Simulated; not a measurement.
System: Gd2O3, 5 atoms in the cell.

```yaml
crystal:
  lattice:
    - [3.74000, 0.00000, 0.00000]
    - [-1.87000, 3.23894, 0.00000]
    - [0.00000, 0.00000, 5.88000]
  atoms:
    - { symbol: Gd, position: [0.33333, 0.66667, 0.25000] }
    - { symbol: Gd, position: [0.66667, 0.33333, 0.75000] }
    - { symbol: O, position: [0.00000, 0.00000, 0.00000] }
    - { symbol: O, position: [0.33333, 0.66667, 0.64500] }
    - { symbol: O, position: [0.66667, 0.33333, 0.35500] }
```
Lattice in Å, positions in fractions of it.

Computed with HSE06, plane waves, PAW datasets (generated soft set 1) in a development build.

Cutoff 420 eV; exchange singularity: Wigner-Seitz; k-mesh 5×5×3 Γ-centred; Fermi–Dirac smearing of 0.05 eV; starting moments Gd1 7, Gd2 -7 μB; no spin–orbit coupling.

Question: How large is the gap on this mesh, is it direct, and where do the band edges lie (fractions of the reciprocal vectors of this cell)?

Answer: 5.73 eV, indirect from (0.000, 0.000, 0.000) to (0.200, 0.400, 0.000); the smallest direct gap is 5.95 eV.

Question: List the levels near the gap for spin up at (0.000, 0.000, 0.000), (0.000, 0.000, 0.333), (0.000, 0.200, 0.000), (0.000, 0.400, 0.000), (0.000, 0.400, 0.333), (0.200, 0.400, 0.000), in eV from the top of the valence band (v1 is the highest filled band, c1 the lowest empty one).

Answer: 
| k | v4 | v3 | v2 | v1 | c1 | c2 | c3 |
| --- | --- | --- | --- | --- | --- | --- | --- |
| (0.000, 0.000, 0.000) | -2.10 | -0.40 | -0.40 | 0.00 | 5.95 | 6.54 | 6.62 |
| (0.000, 0.000, 0.333) | -1.53 | -0.63 | -0.39 | -0.39 | 6.83 | 6.95 | 6.95 |
| (0.000, 0.200, 0.000) | -1.27 | -1.17 | -0.55 | -0.26 | 6.10 | 6.91 | 7.07 |
| (0.000, 0.400, 0.000) | -1.33 | -1.02 | -0.73 | -0.42 | 5.86 | 7.19 | 7.71 |
| (0.000, 0.400, 0.333) | -1.47 | -0.81 | -0.80 | -0.40 | 6.51 | 7.05 | 7.80 |
| (0.200, 0.400, 0.000) | -1.38 | -0.96 | -0.68 | -0.61 | 5.73 | 6.97 | 7.44 |

Question: List the levels near the gap for spin down at (0.000, 0.000, 0.000), (0.000, 0.000, 0.333), (0.000, 0.200, 0.000), (0.000, 0.400, 0.000), (0.000, 0.400, 0.333), (0.200, 0.400, 0.000), in eV from the top of the valence band (v1 is the highest filled band, c1 the lowest empty one).

Answer: 
| k | v4 | v3 | v2 | v1 | c1 | c2 | c3 |
| --- | --- | --- | --- | --- | --- | --- | --- |
| (0.000, 0.000, 0.000) | -2.10 | -0.40 | -0.40 | 0.00 | 5.95 | 6.54 | 6.62 |
| (0.000, 0.000, 0.333) | -1.53 | -0.63 | -0.39 | -0.39 | 6.83 | 6.95 | 6.95 |
| (0.000, 0.200, 0.000) | -1.27 | -1.17 | -0.55 | -0.26 | 6.10 | 6.91 | 7.07 |
| (0.000, 0.400, 0.000) | -1.33 | -1.02 | -0.73 | -0.42 | 5.86 | 7.19 | 7.71 |
| (0.000, 0.400, 0.333) | -1.47 | -0.81 | -0.80 | -0.40 | 6.51 | 7.05 | 7.80 |
| (0.200, 0.400, 0.000) | -1.38 | -0.96 | -0.68 | -0.61 | 5.73 | 6.97 | 7.44 |

A gap read on the mesh is an upper bound of this method's gap, since the mesh can miss a band edge. The cell is a model and need not be the structure known for this compound. Spin–orbit coupling is left out; with heavy elements it can shift the gap and split levels by tenths of an eV. With an open f shell the self-consistent state may not be the lowest one.
